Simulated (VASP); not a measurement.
# Si5Ge3 (C2) in VASP: a series of runs

The runs below take Si5Ge3 through relaxation of cell and atoms, with PBE.

Program: VASP 6.6.1. These are calculated values, not measurements. Logs are shortened: lines on timing, memory, paths and dates and some standing lists are left out, and cuts for length are marked.

### 1 The structure

Symmetry: C2, No. 5, monoclinic system. Conventional cell: a = 11.027 Å, b = 11.027 Å, c = 7.797 Å, α = 90.00°, β = 135.00°, γ = 90.00°. Si (site symmetry 1) is surrounded by 2 Si at 2.39 Å and 2 Ge at 2.39 Å. Si (site symmetry 1) is surrounded by 3 Si at 2.39 Å and 1 Ge at 2.39 Å. Si (site symmetry 1) has 1 Si at 2.39 Å and 3 Ge at 2.39 Å as nearest neighbours. Around Si (site symmetry 2) lie 4 Si at 2.39 Å. Around Si (site symmetry 1) lie 3 Si at 2.39 Å and 1 Ge at 2.39 Å. Around Si (site symmetry 2) lie 2 Si at 2.39 Å and 2 Ge at 2.39 Å. Ge (site symmetry 1) is surrounded by 2 Si at 2.39 Å and 2 Ge at 2.39 Å. Ge (site symmetry 1) is surrounded by 3 Si at 2.39 Å and 1 Ge at 2.39 Å.

The cell was built by a generator and needn't be a form met in nature.

### 2 Relaxation of cell and atoms, PBE

The input, INCAR:

```
SYSTEM = Si5Ge3
PREC = Accurate
ENCUT = 600
EDIFF = 1E-6
ISMEAR = 0
SIGMA = 0.03
LREAL = .False.
LASPH = .True.
NELM = 80
ALGO = Normal
ISIF = 3
LWAVE = .False.
LCHARG = .False.
GGA = PE
IBRION = 2
NSW = 90
EDIFFG = -0.01
LUSENCCL = .False.
```

The input, KPOINTS:

```
regular mesh
0
Gamma
  6 6 6
  0 0 0
```

The input, POSCAR:

```
Si5Ge3
1.0
    0.0000000000      5.5136325000      5.5136325000
    5.5136325000      0.0000000000      5.5136325000
    5.5136325000      5.5136325000      0.0000000000
Si Ge
10 6
Direct
    0.3750000000      0.3750000000      0.3750000000
    0.3750000000      0.3750000000      0.8750000000
    0.3750000000      0.8750000000      0.3750000000
    0.8750000000      0.3750000000      0.3750000000
    0.8750000000      0.3750000000      0.8750000000
    0.8750000000      0.8750000000      0.3750000000
    0.2500000000      0.2500000000      0.2500000000
    0.2500000000      0.2500000000      0.7500000000
    0.2500000000      0.7500000000      0.7500000000
    0.7500000000      0.7500000000      0.2500000000
    0.3750000000      0.8750000000      0.8750000000
    0.8750000000      0.8750000000      0.8750000000
    0.2500000000      0.7500000000      0.2500000000
    0.7500000000      0.2500000000      0.2500000000
    0.7500000000      0.2500000000      0.7500000000
    0.7500000000      0.7500000000      0.7500000000
```

Potentials or basis: VASP PAW PBE potentials, release 64 (Si, Ge_d).

Command:

```bash
> cat potpaw_PBE.64/Si/POTCAR potpaw_PBE.64/Ge_d/POTCAR > POTCAR
> mpirun -np 1 vasp_std > vasp.out
```

OUTCAR:

```text
SYSTEM = Si5Ge3
   PREC = Accurate
   ENCUT = 600
   EDIFF = 1E-6
   ISMEAR = 0
   LREAL = .False.
   LASPH = .True.
   NELM = 80
   ISIF = 3
   GGA = PE
   IBRION = 2
   NSW = 90
   EDIFFG = -0.01

 ion  position               nearest neighbor table
   1  0.375  0.375  0.375-   7 2.39   8 2.39  13 2.39  14 2.39
   2  0.375  0.375  0.875-   7 2.39   8 2.39   9 2.39  15 2.39
   3  0.375  0.875  0.375-   7 2.39   9 2.39  10 2.39  13 2.39
   4  0.875  0.375  0.375-   7 2.39  10 2.39  14 2.39  15 2.39
   5  0.875  0.375  0.875-   8 2.39  14 2.39  15 2.39  16 2.39
   6  0.875  0.875  0.375-  10 2.39  13 2.39  14 2.39  16 2.39
[... 8 lines left out ...]
  15  0.750  0.250  0.750-   2 2.39   4 2.39   5 2.39  12 2.39
  16  0.750  0.750  0.750-   5 2.39   6 2.39  11 2.39  12 2.39

  LATTYP: Found a face centered cubic cell.
 ALAT       =    11.0272650000

  Lattice vectors:

 A1 = (   0.0000000000,   5.5136325000,   5.5136325000)
 A2 = (   5.5136325000,   0.0000000000,   5.5136325000)
 A3 = (   5.5136325000,   5.5136325000,   0.0000000000)

Analysis of symmetry for initial positions (statically):
=====================================================================
 Subroutine PRICEL returns:
 Original cell was already a primitive cell.

 Routine SETGRP: Setting up the symmetry group for a
 face centered cubic supercell.

 Subroutine GETGRP returns: Found  2 space group operations
 (whereof  2 operations were pure point group operations)
 out of a pool of 48 trial point group operations.

The static configuration has the point symmetry C_2 .

Analysis of symmetry for dynamics (positions and initial velocities):
=====================================================================
 Subroutine PRICEL returns:
 Original cell was already a primitive cell.

 Routine SETGRP: Setting up the symmetry group for a
 face centered cubic supercell.

 Subroutine GETGRP returns: Found  2 space group operations
 (whereof  2 operations were pure point group operations)
 out of a pool of 48 trial point group operations.

The dynamic configuration has the point symmetry C_2 .

 Subroutine INISYM returns: Found  2 space group operations
 (whereof  2 operations are pure point group operations),
 and found     1 'primitive' translations

----------------------------------------------------------------------------------------

                                     Primitive cell

  volume of cell :     335.2304

  direct lattice vectors                    reciprocal lattice vectors
     0.000000000  5.513632500  5.513632500    -0.090684317  0.090684317  0.090684317
     5.513632500  0.000000000  5.513632500     0.090684317 -0.090684317  0.090684317
     5.513632500  5.513632500  0.000000000     0.090684317  0.090684317 -0.090684317

  length of vectors
     7.797453859  7.797453859  7.797453859     0.157069845  0.157069845  0.157069845

  position of ions in fractional coordinates (direct lattice)
     0.375000000  0.375000000  0.375000000
     0.375000000  0.375000000  0.875000000
     0.375000000  0.875000000  0.375000000
     0.875000000  0.375000000  0.375000000
     0.875000000  0.375000000  0.875000000
     0.875000000  0.875000000  0.375000000
[... 8 lines left out ...]
     0.750000000  0.250000000  0.750000000
     0.750000000  0.750000000  0.750000000

  ion indices of the primitive-cell ions
   primitive index   ion index
                 1           1
                 2           2
                 3           3
                 4           4
                 5           5
                 6           6
[... 8 lines left out ...]
                15          15
                16          16

----------------------------------------------------------------------------------------

 KPOINTS: regular mesh

Automatic generation of k-mesh.
 Grid dimensions read from file:
 generate k-points for:    6    6    6

 Generating k-lattice:

  Cartesian coordinates                     Fractional coordinates (reciprocal lattice)
    -0.015114053  0.015114053  0.015114053     0.166666667  0.000000000  0.000000000
     0.015114053 -0.015114053  0.015114053     0.000000000  0.166666667  0.000000000
     0.015114053  0.015114053 -0.015114053     0.000000000  0.000000000  0.166666667

  Length of vectors
     0.026178308  0.026178308  0.026178308

  Shift w.r.t. Gamma in fractional coordinates (k-lattice)
     0.000000000  0.000000000  0.000000000

 Subroutine IBZKPT returns following result:
 ===========================================

 Found     68 irreducible k-points:

 Following reciprocal coordinates:
            Coordinates               Weight
  0.000000  0.000000  0.000000      1.000000
  0.166667  0.000000  0.000000      4.000000
  0.000000  0.166667  0.000000      4.000000
  0.333333  0.000000  0.000000      4.000000
  0.000000  0.333333  0.000000      4.000000
  0.500000  0.000000  0.000000      2.000000
[... 16 lines left out ...]
 -0.333333  0.166667  0.000000      4.000000
  0.000000 -0.333333  0.166667      4.000000
 [... further k-points ...]
   k-points           NKPTS =     68   k-points in BZ     NKDIM =     68   number of bands    NBANDS=     74
   number of dos      NEDOS =    301   number of ions     NIONS =     16
   total plane-waves  NPLWV = 262144
   dimension x,y,z NGX =    64 NGY =   64 NGZ =   64
   dimension x,y,z NGXF=   128 NGYF=  128 NGZF=  128
   ions per type =              10   6
   NGX,Y,Z   is equivalent  to a cutoff of  13.65, 13.65, 13.65 a.u.
   NGXF,Y,Z  is equivalent  to a cutoff of  27.29, 27.29, 27.29 a.u.
 SYSTEM =  Si5Ge3
   PREC   = accura    normal or accurate (medium, high low for compatibility)
   ISTART =      0    job   : 0-new  1-cont  2-samecut
   ICHARG =      2    charge: 1-file 2-atom 10-const
   ISPIN  =      1    spin polarized calculation?
   LNONCOLLINEAR =      F non collinear calculations
   LSORBIT =      F    spin-orbit coupling
   LASPH  =      T    aspherical Exc in radial PAW
   ENCUT  =  600.0 eV  44.10 Ry    6.64 a.u.  15.57 15.57 15.57*2*pi/ulx,y,z
   NELM   =     80;   NELMIN=  2; NELMDL= -5     # of ELM steps
   EDIFF  = 0.1E-05   stopping-criterion for ELM
   LREAL  =      F    real-space projection
   EDIFFG = -.1E-01   stopping-criterion for IOM
   NSW    =     90    number of steps for IOM
   IBRION =      2    ionic relax: 0-MD 1-quasi-New 2-CG
   NFREE  =      1    steps in history (QN), initial steepest desc. (CG)
   ISIF   =      3    stress and relaxation
   ISYM   =      2    0-nonsym 1-usesym 2-fastsym
   POTIM  = 0.5000    time-step for ionic-motion
   TEBEG  =    0.0;   TEEND  =   0.0 temperature during run
   PSTRESS=    0.0 pullay stress
   NELECT =     124.0000    total number of electrons
   NUPDOWN=      -1.0000    fix difference up-down
   EMIN   =  10.00;   EMAX   =-10.00  energy-range for DOS
   EFERMI =   0.00;   METHOD = LEGACY
   ISMEAR =     0;   SIGMA  =   0.03  broadening in eV -4-tet -1-fermi 0-gaus
   EFERMI_NEDOS =   21; number of points for ismear=-14 and -15
   IALGO  =     38    algorithm
   IMIX   =      4    mixing-type and parameters
     AMIX     =   0.40;   BMIX     =  1.00
     AMIX_MAG =   1.60;   BMIX_MAG =  1.00
  volume/ion in A,a.u.               =      20.95       141.39
  Fermi-wavevector in a.u.,A,eV,Ry     =   1.175171  2.220750 18.789998  1.381026
  Thomas-Fermi vector in A             =   2.311556
   LORBIT       =      0    0 simple, 1 ext, 2 COOP (PROOUT), +10 PAW based schemes
   GGA     = PE    functional components
   LHFCALC =     F    Hartree Fock is set to
   AEXX    =    0.0000 exact exchange contribution
   IVDW    =     0    specifies the selected vdW correction
   LEPSILON=     F    determine dielectric tensor
   LRPA    =     F    only Hartree local field effects (RPA)
 conjugate gradient relaxation of ions
 non-spin polarized calculation
 Gauss-broadening in eV      SIGMA  =   0.03
  energy-cutoff  :      600.00
  volume of cell :      335.23
 maximum number of plane-waves:     11228
 NGX is ok and might be reduce to    64
   NGX = 31   NGY = 31   NGZ = 31

--------------------------------------- Ionic step        1  -------------------------------------------

 number of electron     123.9999987 magnetization

 Free energy of the ion-electron system (eV)
  ---------------------------------------------------
  ext. energy  EPLUGINS =         0.00000000
  ---------------------------------------------------
  free energy    TOTEN  =       -80.89437811 eV

  energy without entropy =      -80.89437811  energy(sigma->0) =      -80.89437811

------------------------ aborting loop because EDIFF is reached ----------------------------------------

  FORCE on cell =-STRESS in cart. coord.  units (eV):
  Direction    XX          YY          ZZ          XY          YZ          ZX
  --------------------------------------------------------------------------------------
  -------------------------------------------------------------------------------------
  Total        4.9848739      4.9855395      4.9849490      0.0000000     -0.0001074      0.0000000
  in kB       23.8243639     23.8275453     23.8247230      0.0000000     -0.0005134      0.0000000
  external PRESSURE =      23.8255441 kB  Pullay stress =       0.0000000 kB
[... 131 lines left out ...]
  FREE ENERGIE OF THE ION-ELECTRON SYSTEM (eV)
  ---------------------------------------------------
  free  energy   TOTEN  =       -81.0555004446 eV

  energy  without entropy=      -81.0555004446  energy(sigma->0) =      -81.05550044

[... ionic steps 4 to 7 ...]

--------------------------------------- Ionic step        8  -------------------------------------------

 number of electron     124.0000016 magnetization

------------------------ aborting loop because EDIFF is reached ----------------------------------------

  FORCE on cell =-STRESS in cart. coord.  units (eV):
  Direction    XX          YY          ZZ          XY          YZ          ZX
  --------------------------------------------------------------------------------------
  -------------------------------------------------------------------------------------
  Total       -0.2295324     -0.2288142     -0.2286559      0.0000000     -0.0000964      0.0000000
  in kB       -1.0645050     -1.0611739     -1.0604398      0.0000000     -0.0004471      0.0000000
  external PRESSURE =      -1.0620395 kB  Pullay stress =       0.0000000 kB
[... 85 lines left out ...]
  energy  without entropy=      -81.0770928687  energy(sigma->0) =      -81.07709287

--------------------------------------- Ionic step       10  -------------------------------------------

 number of electron     124.0000016 magnetization

 Free energy of the ion-electron system (eV)
  ---------------------------------------------------
  ext. energy  EPLUGINS =         0.00000000
  ---------------------------------------------------
  free energy    TOTEN  =       -81.07716028 eV

  energy without entropy =      -81.07716028  energy(sigma->0) =      -81.07716028

 E-fermi :   5.3781     XC(G=0):  -9.5147

 val. band max:        5.2470067867   @ k =   0.0000   0.0000   0.0000
 cond. band min:       5.7054576884   @ k =   0.0000   0.0000   0.0000
 fundamental gap:      0.4584509018
 Fermi energy:         5.3781061836

 k-point     1 :       0.0000    0.0000    0.0000
  band No.  band energies     occupation
      1     -19.1812      2.00000
      2     -19.1676      2.00000
      3     -19.1383      2.00000
      4     -19.1296      2.00000
      5     -19.0779      2.00000
      6     -19.0779      2.00000
[... 1837 lines left out ...]
     73       8.4293      0.00000
     74       8.4957      0.00000

 [... further k-points ...]
[... 5 lines left out ...]
  --------------------------------------------------------------------------------------
  -------------------------------------------------------------------------------------
  Total        0.0540145      0.0549707      0.0546954      0.0000000     -0.0007771      0.0000000
  in kB        0.2510525      0.2554968      0.2542171      0.0000000     -0.0036120      0.0000000
  external PRESSURE =       0.2535888 kB  Pullay stress =       0.0000000 kB
[... 31 lines left out ...]
  FREE ENERGIE OF THE ION-ELECTRON SYSTEM (eV)
  ---------------------------------------------------
  free  energy   TOTEN  =       -81.0771602844 eV

  energy  without entropy=      -81.0771602844  energy(sigma->0) =      -81.07716028

 reached required accuracy - stopping structural energy minimisation
```

It took 1.8 h on 1 × NVIDIA H100 80GB with 1 thread of AMD EPYC 7R13 (Zen 3), shared host; peak memory 2.5 GiB.

What came out:

- Free energy: -81.0772 eV
- Relaxed volume: 21.54 Å³/atom
- Relaxed cell: a = 7.870 Å, b = 7.870 Å, c = 7.870 Å, α = 60.00°, β = 60.00°, γ = 60.00°
- Space group after relaxing (to 0.05 Å): C2 (No. 5)
- Energy gained by relaxing: 11.4 meV/atom
- Ionic steps: 10
- Pressure after relaxing: 0.0 GPa
- Largest force after relaxing: 0.005 eV/Å
- Band gap on the k mesh: 0.46 eV, direct

Forces in eV/Å, atoms in the order of the input:
```
Si  -0.002 -0.003 -0.001
Si   0.002  0.003 -0.002
Si   0.002 -0.003  0.002
Si  -0.002  0.003  0.001
Si  -0.002  0.002 -0.003
Si  -0.002 -0.002  0.003
Si   0.000  0.000  0.000
Si   0.000  0.000  0.005
Si  -0.004  0.000  0.000
Si   0.000  0.000 -0.005
Ge   0.002 -0.002 -0.002
Ge   0.002  0.002  0.002
Ge   0.000  0.004  0.001
Ge   0.005  0.000  0.000
Ge   0.000 -0.004 -0.001
Ge   0.000  0.000  0.000
```

Step by step:
```
step  energy change (eV)  largest force (eV/Å)  pressure (GPa)  volume (Å³)
   1              0.0000                0.6206            2.38       335.23
   2             -0.1533                0.1444           -1.26       350.58
   3             -0.1611                0.2094           -0.73       347.68
   4             -0.1610                0.2157           -0.61       347.40
   5             -0.1822                0.0452            0.00       344.70
   6             -0.1825                0.0231            0.07       344.33
   7             -0.1825                0.0220            0.18       344.26
   8             -0.1824                0.0063           -0.11       345.47
   9             -0.1827                0.0154           -0.02       344.74
  10             -0.1828                0.0050            0.03       344.71
```

Final structure:
```yaml
crystal:
  lattice:
    - [0.00000, 5.56515, 5.56506]
    - [5.56509, -0.00005, 5.56511]
    - [5.56509, 5.56519, -0.00005]
  atoms:
    - { symbol: Si, position: [0.37180, 0.37205, 0.37803] }
    - { symbol: Si, position: [0.37045, 0.37671, 0.87644] }
    - { symbol: Si, position: [0.37640, 0.87644, 0.37671] }
    - { symbol: Si, position: [0.87812, 0.37803, 0.37205] }
    - { symbol: Si, position: [0.87961, 0.37337, 0.87341] }
    - { symbol: Si, position: [0.87361, 0.87341, 0.37337] }
    - { symbol: Si, position: [0.24981, 0.25019, 0.25019] }
    - { symbol: Si, position: [0.24840, 0.25474, 0.74826] }
    - { symbol: Si, position: [0.25311, 0.74689, 0.74689] }
    - { symbol: Si, position: [0.74859, 0.74826, 0.25474] }
    - { symbol: Ge, position: [0.37162, 0.87816, 0.87184] }
    - { symbol: Ge, position: [0.87837, 0.87184, 0.87816] }
    - { symbol: Ge, position: [0.24836, 0.74819, 0.25497] }
    - { symbol: Ge, position: [0.74995, 0.25005, 0.25005] }
    - { symbol: Ge, position: [0.74848, 0.25497, 0.74819] }
    - { symbol: Ge, position: [0.75331, 0.74669, 0.74669] }
```

### 3 Relaxation of cell and atoms, PBE

This run uses another cell than the first one, of 21.54 Å³/atom, 1.028 times its volume.

Edit INCAR of step 2 so:

```diff
@@ -3,3 +3,3 @@
 ENCUT = 600
-EDIFF = 1E-6
+EDIFF = 1E-7
 ISMEAR = 0
@@ -16,3 +16,3 @@
 NSW = 90
-EDIFFG = -0.01
+EDIFFG = -0.005
 LUSENCCL = .False.
```

KPOINTS is that of step 2.

The input, POSCAR:

```
Si5Ge3                                  
1.0
    0.0000000000      5.5651456022      5.5650616226
    5.5650910904     -0.0000477159      5.5651093385
    5.5650910904      5.5651933180     -0.0000477159
  Si              Ge            
    10     6
Direct
     0.3718021162374880    0.3720524146806219    0.3780262048853855
     0.3704503891883144    0.3767120822262310    0.8764362260213598
     0.3764013025640946    0.8764362260213598    0.3767120822262310
     0.8781192641965044    0.3780262048853855    0.3720524146806219
     0.8796096671757531    0.3733682723924628    0.8734109181922316
     0.8736111422395526    0.8734109181922316    0.3733682723924628
     0.2498068726866039    0.2501931273133962    0.2501931273133962
     0.2484019838188879    0.2547407937086859    0.7482634664503727
     0.2531116880290343    0.7468883119709655    0.7468883119709655
     0.7485937560220537    0.7482634664503727    0.2547407937086859
     0.3716249339588091    0.8781636350727622    0.8718420520574114
     0.8783693789110172    0.8718420520574114    0.8781636350727622
     0.2483571251306195    0.7481907496679386    0.2549728489008460
     0.7499518586116600    0.2500481413883400    0.2500481413883400
     0.7484792763005960    0.2549728489008460    0.7481907496679386
     0.7533092449290111    0.7466907550709889    0.7466907550709889
```

Potentials or basis: VASP PAW PBE potentials, release 64 (Si, Ge_d).

Command:

```bash
> cat potpaw_PBE.64/Si/POTCAR potpaw_PBE.64/Ge_d/POTCAR > POTCAR
> mpirun -np 1 vasp_std > vasp.out
```

Run time: 30 min. Hardware: 1 × NVIDIA H100 80GB with 1 thread of AMD EPYC 7R13 (Zen 3), shared host; peak memory 2.5 GiB.

It converged, with:

```yaml
Free_energy: -81.0778 eV
Relaxed_volume: 21.55 Å³/atom
Relaxed_cell: a = 7.871 Å, b = 7.871 Å, c = 7.871 Å, α = 60.00°, β = 60.00°, γ = 60.00°
Space_group_after_relaxing_to_0.05_Å: C2 (No. 5)
Energy_gained_by_relaxing: 0.0 meV/atom
Ionic_steps: 2
Pressure_after_relaxing: 0.0 GPa
Band_gap_on_the_k_mesh: 0.46 eV, direct
```

Final structure:
```
Si Ge
1.0
     0.00000    5.56556    5.56547
     5.56550   -0.00006    5.56553
     5.56550    5.56561   -0.00006
Si Ge
10 6
Direct
  0.37180 0.37205 0.37801
  0.37044 0.37670 0.87647
  0.37639 0.87647 0.37670
  0.87815 0.37801 0.37205
  0.87962 0.37334 0.87342
  0.87363 0.87342 0.37334
  0.24981 0.25019 0.25019
  0.24842 0.25476 0.74824
  0.25313 0.74687 0.74687
  0.74857 0.74824 0.25476
  0.37159 0.87818 0.87185
  0.87838 0.87185 0.87818
  0.24839 0.74817 0.25499
  0.74993 0.25007 0.25007
  0.74846 0.25499 0.74817
  0.75331 0.74669 0.74669
```

Levels at points of the mesh, in eV from the valence-band top:
```csv
k point,band 60,band 61,band 62,band 63,band 64,band 65
"(0.00, 0.00, 0.00)",-0.01,-0.01,0.00,0.46,0.51,0.60
"(0.50, 0.00, 0.00)",-0.86,-0.72,-0.70,1.24,1.38,1.38
"(0.00, 0.50, 0.00)",-0.88,-0.71,-0.69,1.25,1.36,1.39
"(0.50, 0.50, 0.00)",-1.39,-1.33,-1.25,0.97,1.16,2.08
"(0.50, 0.00, 0.50)",-1.43,-1.28,-1.23,0.99,1.14,2.07
"(0.00, 0.50, 0.50)",-1.44,-1.30,-1.24,0.98,1.15,2.10
```

A k mesh can miss the band edges.
